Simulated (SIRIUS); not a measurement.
The system is SiTe.

```
CELL_PARAMETERS angstrom
3.76795 0.00000 0.00000
0.00000 3.76795 0.00000
0.00000 0.00000 3.76795
ATOMIC_POSITIONS crystal
Si 0.00000 0.00000 0.00000
Te 0.50000 0.50000 0.50000
```

The cell was built by a generator and needn't be a form met in nature.

```yaml
Program: SIRIUS 7.12.0
Task: relaxation of cell and atoms
Functional: PBE
Potentials_or_basis: PseudoDojo 0.4.1 PBE standard (scalar relativistic)
Cutoff: 1102 eV
Density_cutoff: 4408 eV
k_mesh: 3 × 3 × 3
Occupations: fermi-dirac, width 0.05 eV
Spin: no spin polarisation
```

At the start: pressure -3.7 GPa; volume 26.75 Å³/atom.

Where does the relaxation end?

Over 3 steps the energy falls by 31.3 meV/atom and the volume is 24.09 Å³/atom (-9.9 %); space group Pm-3m (No. 221, to 0.05 Å).

Step by step:
| step | energy change (eV) | largest force (eV/Å) | pressure (GPa) | volume (Å³) |
| --- | --- | --- | --- | --- |
| 1 | 0.0000 | 0.0000 | -3.67 | 53.50 |
| 2 | -0.0150 | 0.0000 | -3.25 | 52.80 |
| 3 | -0.0627 | 0.0000 | 0.09 | 48.17 |

Final structure:
```xyz
2
Lattice="3.6387 0.0000 0.0000 0.0000 3.6387 0.0000 0.0000 0.0000 3.6387" Properties=species:S:1:pos:R:3 pbc="T T T"
Si    0.0000    0.0000    0.0000
Te    1.8193    1.8193    1.8193
```

Caveat: the k mesh is coarse (spacing up to 0.56 Å⁻¹), so the values aren't converged.

Run time: the PBE cell relaxation behind this (2 atoms in its input) needed 39 s (wall time) on one thread of Intel Xeon Platinum 8375C (Ice Lake). The host was shared with other jobs.
